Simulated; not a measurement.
Computed with DFT PBE, scalar-relativistic, plane waves, PAW. All cells share a 420 eV cutoff and Γ-centred k meshes spaced at most about 0.3 Å⁻¹ (about 0.25 or finer for metals, 2π included). No spin polarisation.

Temperature and zero-point effects are left out.

Two relaxed structures of Ta5AlB2:

1.

```
Ta Al B
1.0
     5.80682    0.00000    0.00000
     0.00000    5.80682    0.00000
     0.00000    0.00000    3.53420
Ta Al B
5 1 2
Direct
  0.25421 0.25421 0.50000
  0.74579 0.74579 0.50000
  0.74579 0.25421 0.50000
  0.25421 0.74579 0.50000
  0.00000 0.00000 0.00000
  0.50000 0.50000 0.00000
  0.50000 0.00000 0.00000
  0.00000 0.50000 0.00000
```

2.

```
Ta Al B
1.0
     3.81931    0.00000    0.00000
     0.00000    3.81931    0.00000
     0.00000    0.00000    8.20575
Ta Al B
5 1 2
Direct
  0.00000 0.50000 0.23769
  0.50000 0.00000 0.23769
  0.00000 0.50000 0.76231
  0.50000 0.00000 0.76231
  0.50000 0.50000 0.50000
  0.50000 0.50000 0.00000
  0.00000 0.00000 0.50000
  0.00000 0.00000 0.00000
```

Task: Which placement of the atoms is lower in energy, and by how much?

Result: Cell 1 is lower, by 19 meV/atom. The two share one framework of sites and differ in which element sits where. Cell 1 has space group P4/mmm (No. 123), 14.9 Å³/atom and no gap on its mesh; cell 2 has space group P4/mmm (No. 123), 15.0 Å³/atom and no gap. The shortest distance is 2.68 Å (Ta–Al) in cell 1 and 2.70 Å (Al–B, Ta–B and Ta–Ta) in cell 2. Even the lower one lies +0.25 eV/atom against the reference forms of the elements (uncorrected), so neither is stable at this level. In cell 1, around Ta on a site of symmetry m2m lie 2 Al at 2.68 Å, 4 B at 2.71 Å, 6 Ta at 2.74–2.95 Å and 2 Ta at 3.53 Å; Al is surrounded by 8 Ta at 2.68 Å and 4 B at 2.90 Å; around B lie 8 Ta at 2.71 Å, 2 Al at 2.90 Å and 2 Ta at 2.90 Å; 1 more site not described. In cell 2, Ta on a site of symmetry 2mm has 4 Ta at 2.70 Å, 2 Al at 2.73 Å, 4 B at 2.73–2.88 Å and 2 Ta at 2.88 Å; Al is surrounded by 4 B at 2.70 Å and 8 Ta at 2.73 Å; around B on its first site lie 4 Ta at 2.70 Å and 8 Ta at 2.88 Å; 2 more sites not described. Both come from invented guesses. The lowest form computed isn't among them: it has space group I4/mcm (No. 140), 14.6 Å³/atom and lies 0.73 eV/atom below the best shown.

For metals, differences of a few meV/atom aren't resolved. Spin–orbit coupling, which can matter for Ta, is left out.
